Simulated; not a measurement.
An input:

```yaml
crystal:
  lattice:
    - [3.5360315034, 0.0, 0.0]
    - [-1.7680157517, 3.0622931105, 0.0]
    - [0.0, 0.0, 5.4984441906]
  atoms:
    - { symbol: Tl, position: [0.3333333333, 0.6666666667, 0.25] }
    - { symbol: Tl, position: [0.6666666667, 0.3333333333, 0.75] }
hamiltonian:
  xc: rpbe
  pseudopotentials:
    kind: paw
    paw:
      Tl: "pseudopotentials/Tl.paw"
basis:
  ecutwfc: 420
  fft_grid_basis: typed
kpoints:
  mp_grid: { grid: [16, 16, 9], shift: [0, 0, 0] }
magnetization:
  spin_polarized: false
scf:
  occupations: { method: fermi_dirac, width: 0.1 }
output:
  stress: true
```

and its output:

```
Engine: dft, aarch64-unknown-linux-gnu
Pseudopotentials: kind: paw
Pseudopotential: Tl, paw, valence charge 13, recommended cutoff 420 eV (normal) 
Functional definition: RPBE
  parameter kappa = 0.804
  parameter beta = 0.06672455060314922
  exchange = rpbe_x(kappa = kappa, mu = beta*pi^2/3)
  correlation = pbe_c(beta = beta)
Crystal: 2 atoms, lattice volume = 59.539 Å³
Basis set: ecut = 420 eV, 1141 PW (Γ)
Bands: 17, of which v1, the nominal top of the filled ones, is band 13 counted from 1 (12 counted from 0)
Symmetry: 24 space group operations
Space group: P63/mmc (ITA 194), of the structure as read, at distance tolerance 3.9e-5 Å
k-points: 150 of 2304
Non-local potential: Tl, projectors of the file, l = 0: 2, l = 1: 2, l = 2: 2, l = 3: 1
PAW form: soft (Blöchl's): semilocal exchange-correlation on the pseudo side does not see the compensation charge
PAW frozen core: Tl, regenerated for the run's functional, and the local potential with it (the file was generated under x = pbe(κ = 0.804, μ = 0.2195149727645171), c = pbe(β = 0.06672455060314922))
PAW one-centre angular grid: Tl, 590 points (default); XC on 64 Gauss nodes
Initial density: superposition of atomic densities (neutral atoms: chi_scale 0, normalization atom), corrected by the library's trained network
Initial wavefunctions: pseudopotential atomic-orbital guess
Functional: x = rpbe, c = pbe(β = 0.06672455060314922)
SCF iter   1: F=—  HF=-22918.165692 eV  |F-HF|=—  |Δ(HF+E_count)|=         —  Δρ=1.97e-3  dr2=2.37e-3  ethr=1.77e-3  ⟨swp⟩=5.8  Hψ=12484  notcnv=0
SCF iter   2: F=—  HF=-22918.163114 eV  |F-HF|=—  |Δ(HF+E_count)|=   2.58e-3  Δρ=9.68e-4  dr2=6.23e-4  ethr=9.13e-6  ⟨swp⟩=2.2  Hψ=5730  notcnv=0
SCF iter   3: F=—  HF=-22918.162955 eV  |F-HF|=—  |Δ(HF+E_count)|=   1.59e-4  Δρ=2.00e-4  dr2=2.19e-5  ethr=2.40e-6  ⟨swp⟩=2.0  Hψ=4504  notcnv=0
SCF iter   4: F=—  HF=-22918.162961 eV  |F-HF|=—  |Δ(HF+E_count)|=   6.54e-6  Δρ=8.74e-5  dr2=6.54e-6  ethr=8.44e-8  ⟨swp⟩=2.0  Hψ=4505  notcnv=0
SCF iter   5: F=—  HF=-22918.162960 eV  |F-HF|=—  |Δ(HF+E_count)|=   1.49e-6  Δρ=1.72e-5  dr2=2.75e-7  ethr=2.52e-8  ⟨swp⟩=2.0  Hψ=4478  notcnv=0
SCF iter   6: F=-22918.162960 eV  HF=-22918.162960 eV  |F-HF|=8.96e-9  |Δ(HF+E_count)|=   1.04e-7  Δρ=3.71e-6  dr2=9.80e-9  ethr=3.85e-10  ⟨swp⟩=4.0  Hψ=9063  notcnv=0
SCF 1 converged in 6 iterations: F = -22918.162960 eV  dr2 = 9.80e-9
SCF converged after 6 iterations
Free energy (F): -22918.162960 eV
Harris-Foulkes:  -22918.162960 eV  (|F-HF|=8.96e-9)
Internal energy: -22918.131372 eV  (E = F + TS)
E sigma→0 (E₀):  -22918.147166 eV
Entropy (-TS):   -0.031588 eV (-15.794 meV/atom)
Fermi energy:    10.017207 eV
--- Per-component energies (eV) ---
  E_band       = 5.048411
  E_kinetic    = 667.690792
  E_local      = -1797.545320  (includes V_loc(G=0)·N_el)
  E_nonlocal   = 633.602462
  E_hartree    = 664.991756
  E_xc         = -462.542068
  E_vxc        = -283.992280  (∫ρ·V_xc dr)
  E_paw        = -20357.503507  (= ΣΔE_a)
  E_vpaw       = -544.689554  (= ΣTr[D̂ρ^β])
  E_aug_tail   = 0.000068  (compensation charges beyond the density's cutoff)
  E_ewald      = -2267.023591
  E_core_change = 0.198036  (= ΣΔE_core)
  E_smearing   = -0.031588  (= −TS)
  E_closure    = -0.000000  (closes the sum)
  Σ components = -22918.162960   (vs F -22918.162960, Δ=0.00e0)
--- Stress (GPa, compression-positive) ---
        3.308546       0.000000       0.000000
        0.000000       3.308546       0.000000
        0.000000       0.000000       4.080415
  P = ⅓ Tr σ = 3.5658 GPa (35.658 kbar)
```

Run time: a run of the RPBE equation of state behind this (2 atoms in its input) took 3.2 s of wall time on 4 threads (processor not recorded). The program was a development build.
